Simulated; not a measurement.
The system is ReSe2.

```xyz
3
Lattice="3.7208 0.0000 0.0000 -1.8604 3.2223 0.0000 0.0000 0.0000 6.0024" Properties=species:S:1:pos:R:3 pbc="T T T"
Re    0.0000    0.0000    0.0000
Se    0.0000    2.1482    1.5126
Se    1.8604    1.0741    4.4898
```

The cell comes from a database or a generator and needn't be the stable form of this composition.

Program: an electronic-structure code. Alike in all runs: task single point; potentials or basis built-in PAW; spin collinear, ferromagnetic start; cell as given; k mesh 6 × 6 × 3; cutoff (eV) 420; smearing gaussian 0.05 eV.

**Question.** Order these runs on this cell by their pressure, lowest first.
A. level PBEsol+U; U Re d U = 2 eV; hubbard projectors ortho-atomic (the default); double counting fll (the default)
B. level PBE+U; U Re d U = 5 eV; hubbard projectors ortho-atomic (the default); double counting fll (the default)
C. level PBEsol
D. level PBE+U; U Re d U = 7 eV; fixed moment (μB) 4; hubbard projectors ortho-atomic (the default); double counting fll (the default)

**Answer.** C (-13.7 GPa), A (-6.9 GPa), B (1.2 GPa), D (7.3 GPa).

Caveats: this functional lacks dispersion, which binds the layers, so the pressure and a relaxed spacing across them are unreliable; the magnetic or orbital state may not be the lowest (some runs); the PAW data sets come from PBE, with cores solved anew for the run's functional, which leaves a small shift of forces and pressure (some runs); the total moment is fixed, so each spin has its own Fermi level (some runs); the thresholds are loose for stress (some runs).

Wall time of the runs with 3 atoms in the input: PBEsol single point, 3.4 s; PBEsol+U single point, 5.5 s; PBE+U single point (2 runs), 4.9 to 78 s each. They ran on 2 threads of Intel Xeon at 2.7 GHz. Launch command: `dft run input.yaml --threads 2 --pin off --max-ram 5632MiB --backend cpu --events-out ev --progress --plain --runs-dir out`. Each time covers all that its run computed. The hosts were shared, and the program was a development build.
